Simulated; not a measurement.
Method: DFT PBE, scalar-relativistic, plane waves, PAW. All cells share a 420 eV cutoff and Γ-centred k meshes spaced at most about 0.3 Å⁻¹ (about 0.25 or finer for metals, 2π included). No spin polarisation in the final relaxations.

Temperature and zero-point effects are left out.

Two forms of MgTeSe₃ were relaxed alike.

A.

```
CELL_PARAMETERS angstrom
5.02336 0.00000 0.00000
0.00000 5.02336 0.00000
0.00000 0.00000 5.02336
ATOMIC_POSITIONS crystal
Mg 0.50000 0.50000 0.50000
Te 0.00000 0.00000 0.00000
Se 0.00000 0.50000 0.50000
Se 0.50000 0.50000 0.00000
Se 0.50000 0.00000 0.50000
```

B.

```
CELL_PARAMETERS angstrom
3.78679 2.18630 3.80625
-3.78679 2.18630 3.80625
0.00000 -4.37260 3.80625
ATOMIC_POSITIONS crystal
Mg 0.85808 0.85808 0.85808
Te 0.51243 0.51243 0.51243
Se 0.57117 0.57117 0.06515
Se 0.57117 0.06515 0.57117
Se 0.06515 0.57117 0.57117
```

Question: Which is lower in energy, and by how much?

Answer: B is lower, by 0.34 eV/atom. A has the cubic perovskite type, space group Pm-3m (No. 221), 25.4 Å³/atom and no gap on its mesh; B has space group R3m (No. 160), 37.8 Å³/atom and a gap of 0.09 eV. Counting Se atoms around Mg and Te (those within 1.25 times the shortest such distance or 1.15 times the sum of covalent radii, 1.27 where that leaves under three; the shortest distance is added where it exceeds 1.18 times the sum of covalent radii), A has Mg 6, Te 12 from 3.6 Å and B has Mg 3, Te 3. In A, Mg has 6 Se at 2.51 Å; Te has 12 Se at 3.55 Å; around Se lie 2 Mg at 2.51 Å, 4 Te at 3.55 Å and 8 Se at 3.55 Å. In B, Mg has 3 Se at 2.57 Å; Te has 3 Se at 2.54 Å; Se has 1 Te at 2.54 Å and 1 Mg at 2.57 Å. Both come from invented guesses. A third cell relaxed alike, in P4mm, lies 60 meV/atom below the lower of the two.

No dispersion correction is applied, so the spacing and binding between layers, chains or molecules are poorly described (R3m), and this can change margins and order among such cells. Spin–orbit coupling, which can matter for Te, is left out. Kohn–Sham gaps at this level usually fall short of measured ones. The missing spin–orbit coupling can work the other way here. Cells relaxed within their symmetry can be saddle points.

Run times: 3 of the runs behind this (PBE cell relaxation; inputs of 5 atoms) took 88 s to 7.6 min of wall time each, on one thread of Intel Xeon at 2.5 GHz (Skylake/Cascade Lake). Launch command: `dft run input.yaml --threads 1 --pin off --max-ram 2560MiB --backend cpu --events-out ev --progress --plain --runs-dir out`. The hosts were shared, and the program was a development build.
